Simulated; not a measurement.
An input:

```yaml
crystal:
  lattice:
    - [5.7278542759, 0.0, 0.0]
    - [-2.863927138, 4.9604673121, 0.0]
    - [0.0, 0.0, 18.8584293262]
  atoms:
    - { symbol: Cs, position: [0.0, 0.0, 1.0] }
    - { symbol: Cs, position: [0.0, 0.0, 0.5] }
    - { symbol: Cs, position: [0.3333333333, 0.6666666667, 0.25] }
    - { symbol: Cs, position: [0.6666666667, 0.3333333333, 0.75] }
hamiltonian:
  xc: r2scan
  pseudopotentials:
    kind: paw
    paw:
      Cs: "pseudopotentials/Cs.paw"
basis:
  ecutwfc: 500
  fft_grid_basis: typed
kpoints:
  mp_grid: { grid: [8, 8, 2], shift: [0, 0, 0] }
magnetization:
  spin_polarized: false
scf:
  occupations: { method: fermi_dirac, width: 0.1 }
  lower_state_search: "off"
output:
  stress: true
```

and its output:

```
Engine: dft, x86_64-unknown-linux-gnu
Pseudopotentials: kind: paw
Pseudopotential: Cs, paw, valence charge 9, recommended cutoff 500 eV (meta_gga) 
Functional definition: r2SCAN
  parameter k0 = 0.174
  parameter k1 = 0.065
  parameter a1 = 4.9479
  exchange = r2scan_x(k0 = k0, k1 = k1, a1 = a1)
  correlation = r2scan_c
Crystal: 4 atoms, lattice volume = 535.821 Å³
Basis set: ecut = 500 eV, 13629 PW (Γ), exchange–correlation on 180×180×576 points (64 copies of the dense FFT grid, shifted against one another)
Bands: 22, of which v1, the nominal top of the filled ones, is band 18 counted from 1 (17 counted from 0)
Symmetry: 24 space group operations
Space group: P63/mmc (ITA 194), of the structure as read, at distance tolerance 8.1e-5 Å
k-points: 20 of 128
Non-local potential: Cs, projectors of the file, l = 0: 3, l = 1: 2, l = 2: 2, l = 3: 2
PAW form: soft (Blöchl's): semilocal exchange-correlation on the pseudo side does not see the compensation charge
PAW frozen core: Cs, regenerated for the run's functional (the file was generated under x = pbe(κ = 0.804, μ = 0.2195149727645171), c = pbe(β = 0.06672455060314922))
PAW one-centre angular grid: Cs, 302 points (default); XC on 160 Gauss nodes
Initial density: superposition of atomic densities (neutral atoms: chi_scale 0, normalization atom), corrected by the library's trained network
Initial wavefunctions: pseudopotential atomic-orbital guess
Functional: x = r2scan, c = r2scan; τ floored in thin density (d = 2e-4 eV/Å³)
SCF iter   1: F=-22743.734675 eV  HF=-22743.723144 eV  |F-HF|=1.15e-2  |Δ(HF+E_count)|=         —  Δρ=2.11e-3  dr2=2.91e-2  dr2_τ=6.52e-4  ethr=1.77e-3  ⟨swp⟩=9.4  Hψ=5275  notcnv=0
automatic band count: the SCF goes on with 26 bands, as 22 were too few: the levels above may hold too much charge
SCF iter   2: F=-22743.747503 eV  HF=-22743.745726 eV  |F-HF|=1.78e-3  |Δ(HF+E_count)|=   2.26e-2  Δρ=1.12e-3  dr2=1.07e-2  dr2_τ=4.11e-4  ethr=8.08e-5  ⟨swp⟩=2.0  Hψ=1278  notcnv=0
SCF iter   3: F=-22743.751254 eV  HF=-22743.750268 eV  |F-HF|=9.86e-4  |Δ(HF+E_count)|=   4.54e-3  Δρ=3.04e-4  dr2=1.85e-3  dr2_τ=3.33e-5  ethr=2.97e-5  ⟨swp⟩=2.0  Hψ=1039  notcnv=0
SCF iter   4: F=-22743.751606 eV  HF=-22743.751838 eV  |F-HF|=2.31e-4  |Δ(HF+E_count)|=   1.57e-3  Δρ=1.35e-4  dr2=3.90e-4  dr2_τ=4.78e-6  ethr=5.14e-6  ⟨swp⟩=2.0  Hψ=940  notcnv=0
SCF iter   5: F=-22743.751679 eV  HF=-22743.751670 eV  |F-HF|=9.73e-6  |Δ(HF+E_count)|=   1.68e-4  Δρ=3.82e-5  dr2=1.48e-5  dr2_τ=5.35e-7  ethr=1.08e-6  ⟨swp⟩=2.0  Hψ=978  notcnv=0
SCF iter   6: F=-22743.751673 eV  HF=-22743.751683 eV  |F-HF|=1.01e-5  |Δ(HF+E_count)|=   1.35e-5  Δρ=2.23e-5  dr2=1.34e-5  dr2_τ=1.38e-8  ethr=4.12e-8  ⟨swp⟩=2.0  Hψ=945  notcnv=0
SCF iter   7: F=-22743.751676 eV  HF=-22743.751676 eV  |F-HF|=2.42e-7  |Δ(HF+E_count)|=   6.73e-6  Δρ=7.04e-6  dr2=1.27e-6  dr2_τ=2.51e-9  ethr=3.73e-8  ⟨swp⟩=2.0  Hψ=770  notcnv=0
SCF iter   8: F=-22743.751676 eV  HF=-22743.751676 eV  |F-HF|=9.78e-9  |Δ(HF+E_count)|=   8.68e-8  Δρ=1.70e-6  dr2=6.82e-8  dr2_τ=6.91e-11  ethr=2.78e-10  ⟨swp⟩=4.2  Hψ=2354  notcnv=0
SCF 1 converged in 8 iterations: F = -22743.751676 eV  dr2 = 6.82e-8
SCF converged after 8 iterations
Free energy (F): -22743.751676 eV
Harris-Foulkes:  -22743.751676 eV  (|F-HF|=9.78e-9)
Internal energy: -22743.599693 eV  (E = F + TS)
E sigma→0 (E₀):  -22743.675685 eV
Entropy (-TS):   -0.151983 eV (-37.996 meV/atom)
Fermi energy:    1.693785 eV
--- Per-component energies (eV) ---
  E_band       = -411.213215
  E_kinetic    = 562.433372
  E_local      = -1683.611483  (includes V_loc(G=0)·N_el)
  E_nonlocal   = 116.932788
  E_hartree    = 593.289218
  E_xc         = -642.914163
  E_vxc        = -541.775826  (∫ρ·V_xc dr)
  E_paw        = -20373.164816  (= ΣΔE_a)
  E_vpaw       = -79.117737  (= ΣTr[D̂ρ^β])
  E_aug_tail   = -0.000001  (compensation charges beyond the density's cutoff)
  E_vtau       = 27.345742  (kinetic-family band-sum trace: ∫τ·v_τ [+ j·A + Jᵃ·Aᵃ] dr)
  E_ewald      = -1316.764126
  E_core_change = 0.199517  (= ΣΔE_core)
  E_smearing   = -0.151983  (= −TS)
  E_closure    = 0.000000  (closes the sum)
  Σ components = -22743.751676   (vs F -22743.751676, Δ=0.00e0)
--- Stress (GPa, compression-positive) ---
       -0.106232      -0.000000       0.000000
       -0.000000      -0.106232       0.000000
        0.000000       0.000000      -0.130119
  P = ⅓ Tr σ = -0.1142 GPa (-1.142 kbar)
```

Command:

```sh
dft run input.yaml --threads 1 --pin off --max-ram 3584MiB --backend cpu --events-out ev --progress --plain --runs-dir out
```

On 1 thread of Intel(R) Xeon(R) Platinum 8259CL CPU @ 2.50GHz (Skylake/Cascade Lake) (shared host) this took about 74 s of wall time and 72 s of CPU time.
